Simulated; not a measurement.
TiAs:

```
Ti As
1.0
     3.58633    0.00000    0.00000
     0.00000    3.58633    0.00000
     0.00000    0.00000    2.80932
Ti As
1 1
Direct
  0.00000 0.00000 0.00000
  0.50000 0.50000 0.00000
```

The cell was built by a generator and needn't be a form met in nature.

Base run:

- Program: an electronic-structure code
- Functional: BLYP
- Potentials or basis: built-in PAW
- Cutoff: 420 eV
- Density cutoff: 1680 eV
- k mesh: 8 × 8 × 9
- Occupations: fermi-dirac, width 0.05 eV
- Spin: no spin polarisation

Its results: band gap on the k mesh none (metal or under the smearing width); pressure 10.5 GPa.

The run is repeated on the same cell with these changes: functional from BLYP to PBEsol. What comes out?

Band gap on the k mesh none (metal or under the smearing width); pressure 0.5 GPa.

PBEsol binds more tightly than BLYP, so the same cell stands under less pressure.

Caveats: the PAW data sets come from PBE, with cores solved anew for the run's functional, which leaves a small shift of forces and pressure; the potentials were made for another functional, which shifts forces and pressure (some runs).

Not every run made on this cell is shown here.

Wall-clock times with 2 atoms in the input: PBEsol band structure, 1.7 s on 2 threads of Intel Xeon 6975P-C (Granite Rapids); BLYP band structure, 2.2 s on 2 threads of Arm Neoverse V2. The times give a sense of scale, and aren't a controlled comparison. The hosts were shared, and the program was a development build.
